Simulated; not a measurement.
Computed with DFT PBE, scalar-relativistic, plane waves, PAW. All cells share a 420 eV cutoff and Γ-centred k meshes spaced at most about 0.3 Å⁻¹ (about 0.25 or finer for metals, 2π included). No spin polarisation.

Temperature and zero-point effects are left out.

Task: Order these relaxed structures of Cd₂I₃ by energy, lowest first, with the energy over the lowest of them.
A.

```xyz
5
Lattice="5.1214 0.0000 0.0000 -2.5607 4.4353 0.0000 0.0000 0.0000 9.5605" Properties=species:S:1:pos:R:3 pbc="T T T"
Cd    0.0000    0.0000    0.0000
Cd    2.5607    1.4784    4.7802
I     0.0000    0.0000    4.7802
I     2.5607    1.4784    1.8497
I     2.5607    1.4784    7.7108
```

B.

```xyz
5
Lattice="5.7183 0.0000 0.0000 0.0000 5.9134 0.0000 0.0000 0.0000 8.3114" Properties=species:S:1:pos:R:3 pbc="T T T"
Cd    2.8591    2.9567    4.1557
Cd    0.0000    2.9567    4.1557
I     0.0000    0.0000    4.1557
I     0.0000    2.9567    0.0000
I     0.0000    0.0000    0.0000
```

C.

```xyz
5
Lattice="6.0852 0.0000 0.0000 0.0000 6.0852 0.0000 0.0000 0.0000 6.1032" Properties=species:S:1:pos:R:3 pbc="T T T"
Cd    0.0000    3.0426    0.0000
Cd    3.0426    0.0000    0.0000
I     0.0000    0.0000    3.0516
I     3.0426    3.0426    3.0516
I     0.0000    0.0000    0.0000
```

D.

```xyz
5
Lattice="3.6843 2.1272 4.0106 -3.6843 2.1272 4.0106 0.0000 -4.2543 4.0106" Properties=species:S:1:pos:R:3 pbc="T T T"
Cd    0.0000    0.0000    3.9569
Cd    0.0000    0.0000    8.0750
I     1.2053   -2.0877    6.0159
I     1.2053    2.0877    6.0159
I    -2.4106    0.0000    6.0159
```

Result: D (0 meV/atom), A (36 meV/atom), B (288 meV/atom), C (507 meV/atom). Forms: D R32; A P-6m2; B Pmmm; C P4/mmm. Counting I atoms around Cd (those within 1.25 times the shortest such distance or 1.15 times the sum of covalent radii; a plus sign parts nearer from farther groups; the shortest distance is added where it exceeds 1.18 times the sum of covalent radii; a slash parts the counts of unlike sites): D has Cd 6; A has Cd 5/6 from 3.5 Å; B has Cd 2/4+4 from 4.1 Å; C has Cd 2. B holds I–I chains (shortest 2.96 Å); C holds I–I chains (shortest 3.05 Å) (bonds between like non-metal atoms; other contacts aren't counted). All come from invented guesses. The lowest form computed isn't among them: it has space group P-3m1 (No. 164), 38.5 Å³/atom and lies 92 meV/atom below the best shown.

Weakly bound directions are ill-defined at this level, which has no dispersion term (Pmmm), and this can change margins and order among such cells. Spin–orbit coupling, which can matter for I, is left out. In R32, P-6m2, Pmmm, P4/mmm an odd number of electrons in the primitive cell allows no gap without spin; a larger cell or a magnetic state could open one. Cells relaxed within their symmetry can be saddle points. Some candidate types were left out of the draw beforehand, so a known form may be missing.
